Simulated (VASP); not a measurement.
# BP in VASP: one cell, several levels of theory, part 2 of 2

VASP 6.6.1, plane waves, PAW. Earlier steps stand in the parts before.

## 3. r2SCAN

File INCAR:

```
ENCUT = 520.000000
SIGMA = 0.010000
EDIFF = 1.00e-07
ALGO = Normal
METAGGA = R2SCAN
PREC = Accurate
IBRION = -1
ISIF = 2
ISMEAR = 0
NBANDS = 11
NELM = 120
NSW = 0
LASPH = .TRUE.
LCHARG = .TRUE.
LELF = .TRUE.
LWAVE = .FALSE.
LREAL = .FALSE.
```

File KPOINTS:

```
KPOINTS created by Atomic Simulation Environment
0
Gamma
10 10 10
0 0 0
```

File KPOINTS_OPT:

```
special points
7
Reciprocal
0.0000000000 0.0000000000 0.0000000000 1
-0.5000000000 -0.5000000000 0.0000000000 1
-0.3750000000 -0.3750000000 0.2500000000 1
-0.3750000000 0.0000000000 0.3750000000 1
0.0000000000 0.0000000000 0.5000000000 1
-0.5000000000 -0.2500000000 0.2500000000 1
0.0000000000 0.4036460000 0.4036460000 1
```

File POSCAR:

```
B  P
 1.0000000000000000
     0.0000000000000000    2.3590482957000001    2.3590482957000001
     2.3590482957000001    0.0000000000000000    2.3590482957000001
     2.3590482957000001    2.3590482957000001    0.0000000000000000
 B   P
   1   1
Cartesian
  0.0000000000000000  0.0000000000000000  0.0000000000000000
  1.1795241478499998  1.1795241478499998  1.1795241478499998
```

On the command line:

```sh
$ mpirun -np 1 vasp_std
```

Printed to the terminal (iteration lines stand in OSZICAR):

```text
POSCAR found type information on POSCAR B P
 POSCAR found :  2 types and       2 ions
 -----------------------------------------------------------------------------
|                                                                             |
|                                                                             |
|     You enforced a specific xc type in the INCAR file but a different       |
|     I HOPE YOU KNOW WHAT YOU ARE DOING!                                     |
|                                                                             |
 -----------------------------------------------------------------------------

 LDA part: xc-table for (None), standard interpolation
 POSCAR, INCAR and KPOINTS ok, starting setup
 FFT: planning ... GRIDC
 FFT: planning ... GRID_SOFT
 FFT: planning ... GRID
 WAVECAR not read
 entering main loop
 Start KPOINTS_OPT (optional k-point list driver)
k-point batch [1-7\7]
```

OSZICAR:

```text
N       E                     dE             d eps       ncg     rms          rms(c)
DAV:   1     0.432778968251E+01    0.43278E+01   -0.39137E+03  1034   0.667E+02
DAV:   2    -0.182071551315E+02   -0.22535E+02   -0.21153E+02  1391   0.106E+02
DAV:   3    -0.188644477641E+02   -0.65729E+00   -0.65577E+00  1326   0.164E+01
DAV:   4    -0.188672139547E+02   -0.27662E-02   -0.27660E-02  1181   0.126E+00
DAV:   5    -0.188672302608E+02   -0.16306E-04   -0.16306E-04  1266   0.967E-02    0.670E+00
DAV:   6    -0.171689926372E+02    0.16982E+01   -0.77833E-01  1176   0.444E+00    0.405E+00
DAV:   7    -0.171464889958E+02    0.22504E-01   -0.13452E-01  1246   0.200E+00    0.127E+00
DAV:   8    -0.171451948570E+02    0.12941E-02   -0.14809E-02  1190   0.879E-01    0.129E-01
DAV:   9    -0.171455005670E+02   -0.30571E-03   -0.60270E-04  1209   0.189E-01    0.529E-02
DAV:  10    -0.171455510876E+02   -0.50521E-04   -0.75887E-05  1106   0.657E-02    0.193E-02
DAV:  11    -0.171455514786E+02   -0.39105E-06   -0.42928E-06  1383   0.143E-02    0.144E-02
DAV:  12    -0.171455525714E+02   -0.10928E-05   -0.32173E-07  1172   0.387E-03    0.190E-03
DAV:  13    -0.171455526576E+02   -0.86231E-07   -0.83950E-08   607   0.144E-03
   1 F= -.17145553E+02 E0= -.17145553E+02  d E =-.668576E-18
       N       E                     dE             ncg
DAV:   1     0.109368579962E+04   -0.18915E+04      154
DAV:   2     0.932795262212E+03   -0.16089E+03      203
DAV:   3     0.928632380464E+03   -0.41629E+01      209
DAV:   4     0.928617442006E+03   -0.14938E-01      175
DAV:   5     0.928617339204E+03   -0.10280E-03      208
DAV:   6     0.928617338430E+03   -0.77394E-06      178
DAV:   7     0.928617338422E+03   -0.83417E-08      208
```

From OUTCAR:

```text
k-points           NKPTS =     47   k-points in BZ     NKDIM =     47   number of bands    NBANDS=     11

   NELECT =       8.0000    total number of electrons

   dimension x,y,z NGX =    28 NGY =   28 NGZ =   28
   dimension x,y,z NGXF=    56 NGYF=   56 NGZF=   56

  energy-cutoff  :      520.00
  volume of cell :       26.26
      direct lattice vectors                 reciprocal lattice vectors
     0.000000000  2.359048296  2.359048296    -0.211949879  0.211949879  0.211949879
     2.359048296  0.000000000  2.359048296     0.211949879 -0.211949879  0.211949879
     2.359048296  2.359048296  0.000000000     0.211949879  0.211949879 -0.211949879

 k-points in reciprocal lattice and weights: KPOINTS created by Atomic Simulation Env
   0.00000000  0.00000000  0.00000000       0.001
   0.10000000  0.00000000  0.00000000       0.008
   0.20000000  0.00000000  0.00000000       0.008
   0.30000000  0.00000000  0.00000000       0.008
   0.40000000  0.00000000  0.00000000       0.008
   0.50000000  0.00000000  0.00000000       0.004
   0.10000000  0.10000000  0.00000000       0.006
   0.20000000  0.10000000  0.00000000       0.024
[... 39 more k-points ...]

 E-fermi :   6.1057

 k-point     1 :       0.0000    0.0000    0.0000
  band No.  band energies     occupation
      1      -9.1674      2.00000
      2       6.0502      2.00000
      3       6.0502      2.00000
      4       6.0502      2.00000
      5       9.5414      0.00000
      6       9.5414      0.00000
      7       9.5414      0.00000
      8      12.2577      0.00000
      9      17.6275      0.00000
     10      18.3901      0.00000
     11      18.3901      0.00000

 k-point     2 :       0.1000    0.0000    0.0000
  band No.  band energies     occupation
      1      -8.9957      2.00000
      2       4.7604      2.00000
      3       5.7718      2.00000
      4       5.7718      2.00000
      5       9.8950      0.00000
      6       9.9300      0.00000
      7       9.9300      0.00000
      8      12.9240      0.00000
      9      17.7822      0.00000
     10      17.7822      0.00000
     11      18.1627      0.00000

 k-point     3 :       0.2000    0.0000    0.0000
  band No.  band energies     occupation
      1      -8.4888      2.00000
      2       2.4701      2.00000
      3       5.2329      2.00000
      4       5.2329      2.00000
      5       9.9128      0.00000
      6      10.6450      0.00000
      7      10.6450      0.00000
      8      14.4783      0.00000
      9      17.2240      0.00000
     10      17.2240      0.00000
     11      19.0075      0.00000

 k-point     4 :       0.3000    0.0000    0.0000
  band No.  band energies     occupation
      1      -7.6820      2.00000
      2       0.1926      2.00000
      3       4.7533      2.00000
      4       4.7533      2.00000
      5       9.7102      0.00000
      6      11.0414      0.00000
      7      11.0414      0.00000
      8      15.8931      0.00000
      9      17.7346      0.00000
     10      17.7346      0.00000
     11      19.1076      0.00000

 k-point     5 :       0.4000    0.0000    0.0000
  band No.  band energies     occupation
      1      -6.7041      2.00000
      2      -1.7155      2.00000
      3       4.4458      2.00000
      4       4.4458      2.00000
      5       9.5413      0.00000
      6      11.0512      0.00000
      7      11.0512      0.00000
      8      16.4661      0.00000
      9      19.3181      0.00000
     10      19.3181      0.00000
     11      19.8709      0.00000

 k-point     6 :       0.5000    0.0000    0.0000
  band No.  band energies     occupation
      1      -6.1145      2.00000
      2      -2.6213      2.00000
      3       4.3414      2.00000
      4       4.3414      2.00000
      5       9.4799      0.00000
      6      11.0050      0.00000
      7      11.0050      0.00000
      8      16.5140      0.00000
      9      20.7525      0.00000
     10      20.7770      0.00000
     11      20.7770      0.00000

 k-point     7 :       0.1000    0.1000    0.0000
  band No.  band energies     occupation
      1      -8.9382      2.00000
      2       5.1631      2.00000
      3       5.2684      2.00000
      4       5.2684      2.00000
      5       9.1680      0.00000
      6      10.5856      0.00000
      7      10.5856      0.00000
      8      12.8632      0.00000
      9      16.8508      0.00000
     10      18.3625      0.00000
     11      18.6448      0.00000

[... the tables of k-points 8 to 47 left out ...]

  Total       -2.6779314     -2.6779314     -2.6779314      0.0000000      0.0000000      0.0000000
  in kB     -163.4065778   -163.4065778   -163.4065778      0.0000000      0.0000000      0.0000000
  external PRESSURE =    -163.4065778 kB  Pullay stress =       0.0000000 kB

 POSITION                                       TOTAL-FORCE (eV/Angst)
 -----------------------------------------------------------------------------------
      0.00000      0.00000      0.00000        -0.000000     -0.000000     -0.000000
      1.17952      1.17952      1.17952         0.000000      0.000000      0.000000
 -----------------------------------------------------------------------------------
    total drift:                                0.000000      0.000000      0.000000

  FREE ENERGIE OF THE ION-ELECTRON SYSTEM (eV)
  ---------------------------------------------------
  free  energy   TOTEN  =       -17.1455526576 eV

  energy  without entropy=      -17.1455526576  energy(sigma->0) =      -17.14555266
```

Hardware: 1 MPI rank of Intel Xeon Platinum 8488C, shared host.

The levels at the points of KPOINTS_OPT are read from vasprun.xml.

Levels at the named points, in eV from the top of band v (v: the last filled band by count, c: the next):

```
point    v−1      v     c   c+1
    Γ   0.00   0.00  3.49  3.49
    X  -3.91  -3.91  1.75  2.01
    U  -5.76  -3.33  2.50  6.17
    K  -5.76  -3.33  2.50  6.17
    L  -1.71  -1.71  3.43  4.95
    W  -5.26  -5.05  5.80  6.92
```

Gap with r2SCAN: 1.59 eV, valence top at Γ, conduction bottom at (0.00, 0.40, 0.40). Least direct gap: 3.49 eV. Pressure: -16.34 GPa; the forces vanish within 0.01 eV/Å.

The maps below are laid out on this run's own conventional cell (a, b, c = 4.718, 4.718, 4.718 Å).

Density in a lattice plane of the grid's cell (edges 4.72 and 4.72 Å, at 0.000 of the third edge), which holds B.

Ten even steps from '0' (0.04 e/Å³) to '9' (0.63 e/Å³):
```
789974321000000012347998
999864321000000012346899
887654322110001122345678
555544332221112223344555
333333333333333333333333
112223344555555544332221
001122345678887654322110
000012346899999864321000
000012347998789974321000
000011347996369974311000
000012347998789974321000
000012346899999864321000
001122345678887654322110
112223344555555544332221
333333333333333333333333
555544332221112223344555
887654322110001122345678
999864321000000012346899
789974321000000012347998
369974311000000011347996
```
Columns run along the first of these edges and rows up along the second, over one cell in 24 and 20 even steps from the bottom left corner. Atoms in the plane (fractional): B at (0.00, 0.00), B at (0.50, 0.50).

ELF in the same plane.

Ten even steps from ' ' (0.02) to '@' (0.75):
```
  ..==##%%##++--..              ..--++##%%##==..
==++##@@@@%%**==::..          ..::==**%%@@@@##++
##%%@@@@@@%%##++==::..........::==++##%%@@@@@@%%
####%%@@@@%%##**++====--::--====++**##%%@@@@%%##
++++**##############**++++++**##############**++
::--====++**##%%@@@@%%######%%@@@@%%##**++====--
......::==++##%%@@@@@@%%##%%@@@@@@%%##++==::....
      ..::==**%%@@@@##++==++##@@@@%%**==::..    
        ..--++##%%##==..  ..==##%%##++--..      
        ..--++####**::      ::**####++--..      
        ..--++##%%##==..  ..==##%%##++--..      
      ..::==**%%@@@@##++==++##@@@@%%**==::..    
......::==++##%%@@@@@@%%##%%@@@@@@%%##++==::....
::--====++**##%%@@@@%%######%%@@@@%%##**++====--
++++**##############**++++++**##############**++
####%%@@@@%%##**++====--::--====++**##%%@@@@%%##
##%%@@@@@@%%##++==::..........::==++##%%@@@@@@%%
==++##@@@@%%**==::..          ..::==**%%@@@@##++
  ..==##%%##++--..              ..--++##%%##==..
    ::**####++--..              ..--++####**::  
```
Columns run along the first of these edges and rows up along the second, over one cell in 24 and 20 even steps from the bottom left corner. Atoms in the plane (fractional): B at (0.00, 0.00), B at (0.50, 0.50).

Both are smooth fields of the valence electrons: close to the nuclei they are not physical.

Outside the cores ELF peaks at 0.95 on the B–P line, 0.9 Å from B.

## 4. What came out

What follows sums up all 2 parts.

| level | gap (eV) | pressure (GPa) | unnamed code: gap (eV) | unnamed code: pressure (GPa) |
| --- | --- | --- | --- | --- |
| PBE | 1.39 | -14.55 | 1.39 | -14.39 |
| r2SCAN | 1.59 | -16.34 | 1.56 | -15.94 |

The gap runs from 1.39 eV (PBE) to 1.59 eV (r2SCAN). At this one volume the pressure spans -16.3 GPa (r2SCAN) to -14.5 GPa (PBE): PBE wants the largest cell and r2SCAN the smallest. The two programs agree on the gap within 0.04 eV, far less than the spread between functionals. Datasets and cutoffs are each program's own.

Wall-clock times with 2 atoms in the input: PBE single point, 19 s; r2SCAN single point, 61 s. They ran on one MPI rank of Intel Xeon Platinum 8488C. Each time covers all that its run computed. The machines were shared with other jobs.
